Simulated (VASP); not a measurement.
# Be: RPA pressure from two volumes

Be, P6_3/mmc (no. 194), 2 atoms in the cell. PBE, RPA total energies; PAW potentials Be_GW (PBE set).

k mesh of the exchange step: 8 × 8 × 4; Volumes (share of the given one): 0.97, 1.03; Procedure: DFT and exact exchange, then all-in-one ACFDT on the same mesh.

## Input

INCAR.step1:
```
ALGO = Normal ; EDIFF = 1E-8
ENCUT = 350 ; GGA = PE
ISMEAR = 0 ; KPAR = 8
LASPH = True ; LCHARG = False
LREAL = False ; LWAVE = True
PREC = Accurate ; SIGMA = 0.05
```

INCAR.step2:
```
AEXX = 1.0 ; AGGAC = 0.0
ALDAC = 0.0 ; ALGO = Eigenval
EDIFF = 1E-8 ; ENCUT = 350
GGA = PE ; ISMEAR = 0
KPAR = 8 ; LASPH = True
LCHARG = False ; LHFCALC = True
LREAL = False ; LWAVE = False
NELM = 1 ; PREC = Accurate
PRECFOCK = Fast ; SIGMA = 0.05
```

INCAR.step3:
```
ALGO = ACFDT ; EDIFF = 1E-8
ENCUT = 350 ; ESF_SPLINES = True
GGA = PE ; ISMEAR = 0
LASPH = True ; LCHARG = False
LREAL = False ; LWAVE = False
NOMEGA = 24 ; PREC = Accurate
PRECFOCK = Fast ; SIGMA = 0.05
```

KPOINTS:
```
Automatic mesh
0
Gamma
  8 8 4
  0 0 0
```

POSCAR.step1:
```
Be
1.0
    2.2622145833      0.0000000000      0.0000000000
   -1.1311072916      1.9591352980      0.0000000000
    0.0000000000      0.0000000000      3.5479934842
Be
2
Direct
    0.6666666667      0.3333333333      0.7500000000
    0.3333333333      0.6666666667      0.2500000000
```

POSCAR.step4:
```
Be
1.0
    2.3079282043      0.0000000000      0.0000000000
   -1.1539641021      1.9987244551      0.0000000000
    0.0000000000      0.0000000000      3.6196894368
Be
2
Direct
    0.6666666667      0.3333333333      0.7500000000
    0.3333333333      0.6666666667      0.2500000000
```

Commands (each step's output is kept before the next begins):
```
cat potpaw_PBE.64/Be_GW/POTCAR > POTCAR
cp INCAR.step1 INCAR
cp POSCAR.step1 POSCAR
mpirun -np 8 vasp_std > vasp.out
cp INCAR.step2 INCAR
mpirun -np 8 vasp_std > vasp.out
rm WAVECAR CHG
cp INCAR.step3 INCAR
mpirun -np 8 vasp_std > vasp.out
rm WAVECAR CHG
cp INCAR.step1 INCAR
cp POSCAR.step4 POSCAR
mpirun -np 8 vasp_std > vasp.out
cp INCAR.step2 INCAR
mpirun -np 8 vasp_std > vasp.out
rm WAVECAR CHG
cp INCAR.step3 INCAR
mpirun -np 8 vasp_std > vasp.out
```

## Result

- RPA pressure (GPa): -0.6
- Volumes (Å³/atom): 7.862, 8.349
- Energy, smaller less larger volume (meV/atom): -1.7
- Pressure with exact exchange and no correlation (GPa): 3.3
- Pressure from correlation alone (GPa): -3.9
- Pressure in PBE (GPa): -2.3

The pressure is the energy difference between the two volumes (0.97 and 1.03 of the given one) over their difference.

VASP 6.6.1 took 220 s on 8 cores (AMD EPYC 9R45 (Zen 5)), a shared host.
